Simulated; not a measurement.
Equation of state of copper, bcc

All numbers below come from DFT, PBEsol, plane waves (420 eV) with PAW, scalar-relativistic. (PAW data from PBE, frozen cores regenerated.)

The cell is scaled uniformly from the relaxed one, with fractional coordinates and shape fixed. Energies are extrapolated to zero smearing, pressures are those at the given smearing. Magnetic state: spin not included.

```tsv
V (Å³/atom)	E − E₀ (meV/atom)	P (GPa)
9.990	110.0	29.36
10.445	44.8	17.19
10.899	10.3	7.62
11.353	0.0	0.09
11.807	8.6	-5.82
12.261	32.2	-10.46
12.715	67.3	-14.07
```

Question: Fit a third-order Birch-Murnaghan equation.

Answer: V₀ = 11.35 Å³/atom, B₀ = 166 GPa, B₀′ = 5.0.

Timing: 7 timed runs behind this (PBEsol equation of state) took 0.76 to 1.2 s of wall time each (median 0.98 s), on 2 threads of Intel Xeon 6975P-C (Granite Rapids). The hosts were shared with other jobs. The program was a development build.
